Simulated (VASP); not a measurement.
Runs of VASP 6.6.1 on SiSeS. The cell holds a slab with vacuum, 3 atoms: a = 3.293 Å, b = 3.293 Å, c = 32.000 Å, α = 90.00°, β = 90.00°, γ = 120.00°. The cell was built by a generator and needn't be a form met in nature.

```csv
cell,k mesh,gap on the mesh (eV),largest force (eV/Å)
"P3m1, 100.19 Å³/atom",9 × 9 × 1,none,0.04
"P3m1, 100.66 Å³/atom",15 × 15 × 1,none,0.04
"P3m1, 78.33 Å³/atom",9 × 9 × 1,none,7.98
"P3m1, 100.19 Å³/atom",15 × 15 × 1,none,(a)
```

Alike in all rows: task single point; level PBE+D3(BJ); potentials or basis VASP PAW PBE potentials, release 64 (Si, S, Se); no spin polarisation; cutoff (eV) 520; smearing gaussian 0.1 eV.

Task: Estimate the missing entries.

Result: (a) 0.05.

A k mesh can miss the band edges, and the runs leave out spin-orbit coupling on Se.

A gap of «none» marks a metal or a gap under the smearing width.

Timing: 4 timed runs behind this (PBE+D3(BJ) single point; inputs of 3 atoms) took 99 s to 3.4 min of wall time each, on one MPI rank of Intel Xeon Platinum 8488C (Sapphire Rapids). Launch command: `mpirun -np 1 vasp_std > vasp.out`. The hosts were shared with other jobs.
